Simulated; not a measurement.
CsI (rocksalt) (r2SCAN geometry), in the program:

```
Cs I
1.0
     0.00000    3.89321    3.89321
     3.89321    0.00000    3.89321
     3.89321    3.89321    0.00000
Cs I
1 1
Direct
  0.00000 0.00000 0.00000
  0.50000 0.50000 0.50000
```

G0W0@r2SCAN with 647 empty bands, a screening cutoff of 180 eV and a 4×4×4 mesh (PAW, contour deformation) gives 6.363 eV over the mesh points, from an r2SCAN gap of 4.477 eV; it sums over 660 bands with 645 plane waves in the screening and a wave cutoff of 500 eV. G0W0 values are finite-basis, finite-mesh values. The calculation is spin-unpolarised, and the structure need not be a phase that has been made.

**Question.** Another run gave a Kohn-Sham gap of 4.477 eV and a G0W0 gap of 6.394 eV, summing over 1268 bands with 1139 plane waves in the screening and a wave cutoff of 500 eV. What was changed?

**Answer.** Empty bands 1255, screening cutoff 260 eV. The counts of bands and plane waves show it.

**Question.** Estimate the gap with starting point HSE06.

**Answer.** 6.523 eV (+0.160 eV), from a Kohn-Sham gap of 4.886 eV.

**Question.** Estimate the gap with empty bands 267, screening cutoff 100 eV.

**Answer.** 6.257 eV (-0.106 eV), from a Kohn-Sham gap of 4.477 eV.

**Question.** Estimate the gap with frequency model Godby-Needs pole.

**Answer.** 6.311 eV (-0.052 eV), from a Kohn-Sham gap of 4.477 eV.

No spin-orbit coupling is included; it can move band edges with weight on the heavy atoms by tenths of an eV.

Run times: 5 timed runs behind this (inputs of 2 atoms) took 40 s to 1.8 min of wall time each (median 53 s), on one NVIDIA H100 GPU, with 2 threads of AMD EPYC 7R13 (Zen 3). The hosts were shared with other jobs. The program was a development build.
